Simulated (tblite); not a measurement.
**GFN1-xTB (tblite) on ZrSe2: a test of settings**

Which settings matter? One reference run, then one change at a time; some changes are unwise on purpose.

Computed with tblite 0.8.0 (GFN1-xTB (tblite), atoms fixed, no spin polarisation, unless a step's input says otherwise).

### Step 1. The starting structure

Symmetry: P-3m1, No. 164, trigonal system. Conventional cell: a = 3.788 Å, b = 3.788 Å, c = 6.180 Å, α = 90.00°, β = 90.00°, γ = 120.00°. Around Zr (site symmetry -3m) lie 6 Se at 2.69 Å. Around Se (site symmetry 3m) lie 3 Zr at 2.69 Å.

Structure file:

```
CELL_PARAMETERS angstrom
3.78811 0.00000 0.00000
-1.89406 3.28060 0.00000
0.00000 0.00000 6.18006
ATOMIC_POSITIONS crystal
Zr 0.00000 0.00000 0.00000
Se 0.33333 0.66667 0.25381
Se 0.66667 0.33333 0.74619
```

The structure type (1T (CdI2) bulk) is imposed and need not be the compound's stable one.

### Step 2. The reference run

run.py

```python
import json
from ase import Atoms
from ase.build import make_supercell
from ase.units import Bohr, GPa, Hartree
from tblite.interface import Calculator

atoms = Atoms(['Zr', 'Se', 'Se'],
              cell=[[3.78811234, 0.0, 0.0], [-1.89405617, 3.28060152, 0.0], [0.0, 0.0, 6.18006282]],
              scaled_positions=[[0.0, 0.0, 0.0], [0.333333333, 0.666666667, 0.253809813], [0.666666667, 0.333333333, 0.746190187]],
              pbc=True)
cluster = make_supercell(atoms, [[3, 0, 0], [0, 3, 0], [0, 0, 2]])
calc = Calculator('GFN1-xTB', cluster.numbers, cluster.positions / Bohr, lattice=cluster.cell[:] / Bohr, periodic=cluster.pbc)
calc.set('temperature', 0.02 / Hartree)
calc.set('max-iter', 150)
res = calc.singlepoint()
levels = res.get('orbital-energies') * Hartree
nv = round(res.get('orbital-occupations').sum() / 2)
cells = len(cluster) // len(atoms)
out = {'energy_per_cell': res.get('energy') * Hartree / cells, 'homo': levels[nv - 1], 'lumo': levels[nv],
       'stress': (-res.get('virial') * Hartree / cluster.get_volume() / GPa).tolist(), 'charges': res.get('charges')[:len(atoms)].tolist(), 'electrons': 2 * nv / cells}
json.dump(out, open('results.json', 'w'))
for key, value in out.items():
    print(key, value)
```

Launch:

```bash
> python run.py
```

Standard output:

```text
------------------------------------------------------------
  cycle        total energy    energy error   density error
------------------------------------------------------------
      1     -141.1334486951  -1.4102002E+02   9.9456233E-01
      2     -14.57329199026   1.2656016E+02   2.7797005E+00
      3     -136.8331518383  -1.2225986E+02   8.3089287E-01
      4     -146.6927806946  -9.8596289E+00   3.6526632E-01
      5     -146.6370988764   5.5681818E-02   3.4142231E-01
      6     -148.0767981727  -1.4396993E+00   1.8653039E-01
      7     -148.5870890239  -5.1029085E-01   6.6068855E-02
      8     -148.6344144154  -4.7325392E-02   3.7851353E-02
      9     -148.6434216502  -9.0072348E-03   2.9469509E-02
     10     -148.6571191813  -1.3697531E-02   4.5031050E-03
     11     -148.6574535501  -3.3436879E-04   6.0451251E-05
     12     -148.6574536138  -6.3744039E-08   2.4734351E-05
     13     -148.6574536298  -1.5943669E-08   3.2384464E-06
------------------------------------------------------------

 total:                                   2.585 sec
energy_per_cell -224.73196422881728
homo -6.068614903403933
lumo -5.651722161324878
stress [[0.6363295445850397, -0.00015070457514371327, 2.296156891027408e-05], [-0.00015070457514378732, 0.6361552425700673, 2.882048646915977e-05], [2.296156891023418e-05, 2.882048646853464e-05, -5.72523899794501]]
charges [0.7405510642298039, -0.3702661123272395, -0.37030095717844136]
electrons 16.0
```

It took 3.3 s on 1 thread of Arm Neoverse V2, shared host; peak memory 0.12 GiB.

Gap 0.42 eV; pressure -1.5 GPa. The 54 atoms of the cluster fold only a few k-points onto the zone centre, so gap and energy may not be converged in the cluster's size.

### Step 3. Change: accuracy = 0.01

run.py, as its differences from that of step 2:

```diff
@@ -14,2 +14,3 @@
 calc.set('max-iter', 150)
+calc.set('accuracy', 0.01)
 res = calc.singlepoint()
```

Launch:

```bash
> python run.py
```

Standard output:

```text
------------------------------------------------------------
  cycle        total energy    energy error   density error
------------------------------------------------------------
      1     -141.1334486951  -1.4102002E+02   9.9456233E-01
      2     -14.57329199026   1.2656016E+02   2.7797005E+00
      3     -136.8331518383  -1.2225986E+02   8.3089287E-01
      4     -146.6927806946  -9.8596289E+00   3.6526632E-01
      5     -146.6370988764   5.5681818E-02   3.4142231E-01
      6     -148.0767981727  -1.4396993E+00   1.8653039E-01
      7     -148.5870890239  -5.1029085E-01   6.6068855E-02
      8     -148.6344144154  -4.7325392E-02   3.7851353E-02
      9     -148.6434216502  -9.0072348E-03   2.9469509E-02
     10     -148.6571191813  -1.3697531E-02   4.5031050E-03
     11     -148.6574535501  -3.3436879E-04   6.0451251E-05
     12     -148.6574536138  -6.3744039E-08   2.4734351E-05
     13     -148.6574536298  -1.5943669E-08   3.2384464E-06
     14     -148.6574536299  -9.8282271E-11   1.4011009E-06
     15     -148.6574536298   2.1913138E-11   2.0283302E-06
     16     -148.6574536299  -4.8629545E-11   4.1044713E-07
     17     -148.6574536299  -2.6147973E-12   9.1957116E-08
------------------------------------------------------------

 total:                                   2.749 sec
energy_per_cell -224.7319642290102
homo -6.068618888821766
lumo -5.651720110338543
stress [[0.6363469530839513, -0.0001506902115613068, 2.296155695628336e-05], [-0.000150690211561469, 0.6361726677317099, 2.8820356193814822e-05], [2.2961556956144977e-05, 2.882035619332781e-05, -5.725257304278681]]
charges [0.7405589707597486, -0.3702705382094008, -0.3703035402818602]
electrons 16.0
```

It took 3.4 s on 1 thread of Arm Neoverse V2, shared host; peak memory 0.12 GiB.

Against the reference run the gap moves by 0.00 eV and the energy by 0.0 meV/atom.

### Step 4. Change: accuracy = 10.0

run.py, as its differences from that of step 3:

```diff
@@ -14,3 +14,3 @@
 calc.set('max-iter', 150)
-calc.set('accuracy', 0.01)
+calc.set('accuracy', 10.0)
 res = calc.singlepoint()
```

Launch:

```bash
> python run.py
```

Standard output:

```text
------------------------------------------------------------
  cycle        total energy    energy error   density error
------------------------------------------------------------
      1     -141.1334484745  -1.4102002E+02   9.9456233E-01
      2     -14.57328769214   1.2656016E+02   2.7797005E+00
      3     -136.8331515361  -1.2225986E+02   8.3089287E-01
      4     -146.6927806008  -9.8596291E+00   3.6526632E-01
      5     -146.6370987627   5.5681838E-02   3.4142231E-01
      6     -148.0767980718  -1.4396993E+00   1.8653039E-01
      7     -148.5870889308  -5.1029086E-01   6.6068857E-02
      8     -148.6344143245  -4.7325394E-02   3.7851356E-02
      9     -148.6434215604  -9.0072359E-03   2.9469513E-02
     10     -148.6571190953  -1.3697535E-02   4.5031052E-03
     11     -148.6574534641  -3.3436883E-04   6.0451271E-05
     12     -148.6574535279  -6.3744125E-08   2.4734359E-05
------------------------------------------------------------

 total:                                   1.790 sec
energy_per_cell -224.7319640748115
homo -6.068646387076581
lumo -5.651730611423055
stress [[0.6364613566474212, -0.00015060460240901577, 2.296183097747192e-05], [-0.00015060460240891538, 0.6362871699551155, 2.8818344301384574e-05], [2.2961830977366377e-05, 2.8818344301045276e-05, -5.7253733622931895]]
charges [0.740575318969457, -0.3703386624127877, -0.3703743066429568]
electrons 16.0
```

Wall time 2.4 s (1 thread of Arm Neoverse V2, shared host); peak memory 0.12 GiB.

Against the reference run the gap moves by 0.00 eV and the energy by 0.0 meV/atom.

### Step 5. Change: mixer-damping = 0.1

run.py, as its differences from that of step 4:

```diff
@@ -14,3 +14,3 @@
 calc.set('max-iter', 150)
-calc.set('accuracy', 10.0)
+calc.set('mixer-damping', 0.1)
 res = calc.singlepoint()
```

Launch:

```bash
> python run.py
```

Standard output:

```text
------------------------------------------------------------
  cycle        total energy    energy error   density error
------------------------------------------------------------
      1     -141.1334486951  -1.4102002E+02   9.9456233E-01
      2     -147.8529453087  -6.7194966E+00   7.4058696E-01
      3     -145.2405657764   2.6123795E+00   5.3171530E-01
      4     -132.4829496118   1.2757616E+01   9.0052323E-01
      5     -148.6495602506  -1.6166611E+01   1.8723092E-02
      6     -148.6558702602  -6.3100095E-03   7.8926004E-03
      7     -148.6569369401  -1.0666799E-03   3.9964311E-03
      8     -148.6568451787   9.1761371E-05   5.4196527E-03
      9     -148.6573306531  -4.8547437E-04   2.6253242E-03
     10     -148.6573491417  -1.8488604E-05   2.3464243E-03
     11     -148.6574499079  -1.0076620E-04   4.5063285E-04
     12     -148.6574525426  -2.6347009E-06   2.3847107E-04
     13     -148.6574535596  -1.0170210E-06   6.1209245E-05
     14     -148.6574535960  -3.6348666E-08   4.2305747E-05
     15     -148.6574536294  -3.3387607E-08   5.1274813E-06
------------------------------------------------------------

 total:                                   2.697 sec
energy_per_cell -224.7319642282214
homo -6.068619788098659
lumo -5.651732636803913
stress [[0.6363131829570539, -0.0001507210806733615, 2.296155743280883e-05], [-0.00015072108067304226, 0.636138861941969, 2.882033417815752e-05], [2.2961557432900233e-05, 2.882033417796595e-05, -5.72521595189522]]
charges [0.7405477125520583, -0.37026506351506744, -0.3702979391352391]
electrons 16.0
```

Run time: 3.3 s. Hardware: 1 thread of Arm Neoverse V2, shared host; peak memory 0.12 GiB.

Against the reference run the gap moves by 0.00 eV and the energy by 0.0 meV/atom.

### Step 6. Change: accuracy = 1000.0

run.py, as its differences from that of step 5:

```diff
@@ -14,3 +14,3 @@
 calc.set('max-iter', 150)
-calc.set('mixer-damping', 0.1)
+calc.set('accuracy', 1000.0)
 res = calc.singlepoint()
```

Launch:

```bash
> python run.py
```

Standard output:

```text
[... start of the log left out ...]
------------------------------------------------------------
  cycle        total energy    energy error   density error
------------------------------------------------------------
      1    -0.1134237907631   0.0000000E+00   6.1503125E-01
------------------------------------------------------------

tblite.exceptions.TBLiteRuntimeError: (sygvd) failed to solve eigenvalue problem. info=398
```

It took 0.77 s on 1 thread of Arm Neoverse V2, shared host; peak memory 0.12 GiB.

The program failed.

### Step 7. Change: cluster = 1x1x1

run.py, as its differences from that of step 6:

```diff
@@ -10,3 +10,3 @@
               pbc=True)
-cluster = make_supercell(atoms, [[3, 0, 0], [0, 3, 0], [0, 0, 2]])
+cluster = make_supercell(atoms, [[1, 0, 0], [0, 1, 0], [0, 0, 1]])
 calc = Calculator('GFN1-xTB', cluster.numbers, cluster.positions / Bohr, lattice=cluster.cell[:] / Bohr, periodic=cluster.pbc)
@@ -14,3 +14,2 @@
 calc.set('max-iter', 150)
-calc.set('accuracy', 1000.0)
 res = calc.singlepoint()
```

Launch:

```bash
> python run.py
```

Standard output:

```text
------------------------------------------------------------
  cycle        total energy    energy error   density error
------------------------------------------------------------
      1     -7.149372768033  -7.1430714E+00   9.8311090E-01
      2      1.797080417740   8.9464532E+00   3.4794469E+00
      3     -7.445026128099  -9.2421065E+00   6.9910666E-01
      4     -7.836005645115  -3.9097952E-01   2.4977346E-01
      5     -7.864050853646  -2.8045209E-02   1.8527861E-01
      6     -6.509327579135   1.3547233E+00   1.2362954E+00
      7     -7.779100715707  -1.2697731E+00   3.5388890E-01
      8     -7.862699755870  -8.3599040E-02   1.9525353E-01
      9     -7.885110059914  -2.2410304E-02   1.2635930E-01
     10     -7.892593557242  -7.4834973E-03   9.3538281E-02
     11     -7.901730986577  -9.1374293E-03   8.0053051E-03
     12     -7.900142069107   1.5889175E-03   3.9627018E-02
     13     -7.901755491885  -1.6134228E-03   6.3388977E-03
     14     -7.901490647360   2.6484452E-04   1.7069201E-02
     15     -7.901773011853  -2.8236449E-04   4.8638648E-03
     16     -7.901762581756   1.0430097E-05   5.7931663E-03
     17     -7.901795110047  -3.2528291E-05   1.6486756E-03
     18     -7.901796252478  -1.1424309E-06   1.2791857E-03
     19     -7.901797977019  -1.7245411E-06   3.1447788E-05
     20     -7.901797955751   2.1268804E-08   1.4545419E-04
     21     -7.901797978052  -2.2301242E-08   2.3125365E-06
------------------------------------------------------------

 total:                                   0.111 sec
energy_per_cell -215.0188750673308
homo -9.400543342056357
lumo -9.287389588392104
stress [[20.381974328366276, 7.219018733796635e-05, 4.559223373080607e-06], [7.21901873391636e-05, 20.382057643939035, 4.022009753144236e-06], [4.559223373063799e-06, 4.022009753525471e-06, 19.99387153451762]]
charges [0.5954145619620602, -0.2977052422480431, -0.2977093197140044]
electrons 16.0
```

Wall time 0.79 s (1 thread of Arm Neoverse V2, shared host); peak memory 0.093 GiB.

Against the reference run the gap moves by -0.30 eV and the energy by +3237.7 meV/atom. One cell at the zone centre alone can't describe the crystal.

### Step 8. Change: cluster = 4x4x3

run.py, as its differences from that of step 7:

```diff
@@ -10,3 +10,3 @@
               pbc=True)
-cluster = make_supercell(atoms, [[1, 0, 0], [0, 1, 0], [0, 0, 1]])
+cluster = make_supercell(atoms, [[4, 0, 0], [0, 4, 0], [0, 0, 3]])
 calc = Calculator('GFN1-xTB', cluster.numbers, cluster.positions / Bohr, lattice=cluster.cell[:] / Bohr, periodic=cluster.pbc)
```

Launch:

```bash
> python run.py
```

Standard output:

```text
------------------------------------------------------------
  cycle        total energy    energy error   density error
------------------------------------------------------------
      1     -376.4661916125  -3.7616373E+02   9.9602579E-01
      2     -30.20544908588   3.4626074E+02   2.8260718E+00
      3     -364.9065268818  -3.3470108E+02   8.3207135E-01
      4     -391.1909745327  -2.6284448E+01   3.6811035E-01
      5     -390.9606331378   2.3034139E-01   3.4585125E-01
      6     -394.8779267910  -3.9172937E+00   1.9081051E-01
      7     -396.3140184268  -1.4360916E+00   6.6180308E-02
      8     -396.4452010185  -1.3118259E-01   3.6573556E-02
      9     -396.4666545981  -2.1453580E-02   2.8920879E-02
     10     -396.5012280629  -3.4573465E-02   6.0322557E-03
     11     -396.5027826502  -1.5545874E-03   9.8672849E-04
     12     -396.5028439803  -6.1330081E-05   3.3684983E-05
     13     -396.5028440393  -5.9007562E-08   9.7321471E-06
------------------------------------------------------------

 total:                                  18.400 sec
energy_per_cell -224.77899893570213
homo -6.048191065874226
lumo -5.647702255103783
stress [[0.2291813246353759, -0.00020485685879777829, 9.01707914327812e-06], [-0.00020485685879796008, 0.22894473471949647, 1.0748136455231162e-05], [9.017079142985827e-06, 1.0748136454998305e-05, -5.896705691190482]]
charges [0.7391983197983043, -0.3696354291139357, -0.3696524119208896]
electrons 16.0
```

Run time: 19 s. Hardware: 1 thread of Arm Neoverse V2, shared host; peak memory 0.32 GiB.

Against the reference run the gap moves by -0.02 eV and the energy by -15.7 meV/atom. Another cluster folds other k-points onto the zone centre, and changes which images the real-space sums reach.

### Step 9. Results

| change | ends | gap (eV) | energy (meV/atom) | pressure (GPa) | time |
| --- | --- | --- | --- | --- | --- |
| none | converged | 0.42 | 0 | -1.5 | 3.3 s |
| accuracy = 0.01 | converged | 0.00 | 0.0 | 0.0 | 3.4 s |
| accuracy = 10.0 | converged | 0.00 | 0.0 | 0.0 | 2.4 s |
| mixer-damping = 0.1 | converged | 0.00 | 0.0 | 0.0 | 3.3 s |
| accuracy = 1000.0 | crashed | – | – | – | 0.77 s |
| cluster = 1x1x1 | converged | -0.30 | +3237.7 | +21.7 | 0.79 s |
| cluster = 4x4x3 | converged | -0.02 | -15.7 | -0.3 | 19 s |

The first row holds values, the others changes from it. Keys are the program's: temperature in eV (tblite) or K (CP2K), cutoffs in Ry, CUTOFP in Å. Among the numerical settings, cluster = 1x1x1 moves the energy most (+3237.7 meV/atom). 1 of the 6 changes gave no result. The changed runs test settings; they are no properties of the crystal.
